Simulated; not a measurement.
Method: DFT PBE, scalar-relativistic, plane waves, PAW. All cells share a 420 eV cutoff and Γ-centred k meshes spaced at most about 0.3 Å⁻¹ (about 0.25 or finer for metals, 2π included). No spin polarisation.

Temperature and zero-point effects are left out.

Problem. Order these relaxed structures of Na₂Hf₂Cd by energy, lowest first, with the energy over the lowest of them.
A.

```xyz
10
Lattice="3.2192 0.0000 0.0000 -1.6096 2.7879 0.0000 0.0000 0.0000 28.2149" Properties=species:S:1:pos:R:3 pbc="T T T"
Na    0.0000    0.0000   18.3153
Na    0.0000    0.0000    9.8997
Na    0.0000    0.0000    4.2078
Na    0.0000    0.0000   24.0071
Hf    1.6096    0.9293   27.0312
Hf    0.0000    1.8586    1.1837
Hf    0.0000    1.8586   12.9237
Hf    1.6096    0.9293   15.2912
Cd    1.6096    0.9293   21.1612
Cd    0.0000    1.8586    7.0537
```

B.

```xyz
5
Lattice="-1.5760 1.5760 12.9888 1.5760 -1.5760 12.9888 1.5760 1.5760 -12.9888" Properties=species:S:1:pos:R:3 pbc="T T T"
Na    0.0000    0.0000    2.5611
Na    0.0000    0.0000   23.4166
Hf    0.0000    0.0000   18.4821
Hf    0.0000    0.0000    7.4956
Cd    0.0000    0.0000   12.9888
```

C.

```xyz
5
Lattice="2.3355 -8.9289 0.0000 2.3355 8.9289 0.0000 0.0000 0.0000 3.0237" Properties=species:S:1:pos:R:3 pbc="T T T"
Na    2.3355    5.4277    0.0000
Na    2.3355   -5.4277    0.0000
Hf    2.3355    1.4296    1.5119
Hf    2.3355   -1.4296    1.5119
Cd    0.0000    0.0000    0.0000
```

Solution. B (0 meV/atom), A (44 meV/atom), C (339 meV/atom). Forms: B I4/mmm; A P6_3/mmc; C Cmmm. Counting all near atoms (those within 1.25 times the shortest distance at each site; a plus sign parts nearer from farther groups): B has Na 12, Hf 8+4, Cd 12; A has Na 12, Hf 9+3, Cd 12; C has Na 4+5, Hf 7+4, Cd 10+2. All come from invented guesses. Even the lowest of the cells shown lies +0.12 eV/atom against the elements.

These runs have no spin–orbit coupling, which can matter for Hf. Cells relaxed within their symmetry can be saddle points. Some structure types and database cells were kept out of the candidates from the start, so a known form may be missing.
